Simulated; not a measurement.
## MnRh: convergence with ecutrho ratio

Input of the first run (ecutrho ratio 4); the others differ in this setting and in those tied to it:

File input.yaml:

```yaml
crystal:
  lattice:
    - [0.0, 2.25207231, 2.25207231]
    - [2.25207231, 0.0, 2.25207231]
    - [2.25207231, 2.25207231, 0.0]
  atoms:
    - { symbol: Mn, position: [0.001969, 0.006522, -0.010822], spin: 4.0 }
    - { symbol: Rh, position: [0.778297, 0.738011, 0.740239], spin: 0.6 }
hamiltonian:
  xc: pbesol
  pseudopotentials: { kind: paw }
magnetization:
  spin_polarized: true
kpoints:
  mp_grid: { grid: [7, 7, 7] }
scf:
  occupations: { method: cold, width: 0.1 }
output:
  forces: true
  stress: true
  eigenvalues: true
basis:
  ecutrho_ratio: 4
```

Potentials or basis: built-in PAW.

Launch:

```sh
$ dft run input.yaml --threads 2 --pin off --max-ram 5632MiB --backend cpu --events-out ev --progress --plain --runs-dir out
```

The cell isn't the ideal one: atoms moved at random, drawn with an rms of 0.05 Å.

The cell was built by a generator and needn't be a form met in nature.

Hardware: 2 threads of Arm Neoverse V2 (shared host).

```
ecutrho ratio  energy less the tightest run, at zero smearing (meV/atom)  SCF cycles  CPU time (s)  peak memory (GiB)
            4                                                      -0.02          16            29               0.47
            5                                                      -0.01          16            29               0.47
            6                                                       0.00          16            29               0.47
            8                                                       0.00          16            29               0.49
           10                                                       0.00          16            29               0.51
           12                                                       0.00          16            30               0.53
```

Against the tightest run, the energy stays within 1 meV/atom from 4 on. The tightest run that finished is the yardstick and may itself not be fully converged.

Caveat, for the tightest run too: the starting moments collapsed, and a magnetic state may lie lower; the starting moments weren't kept.
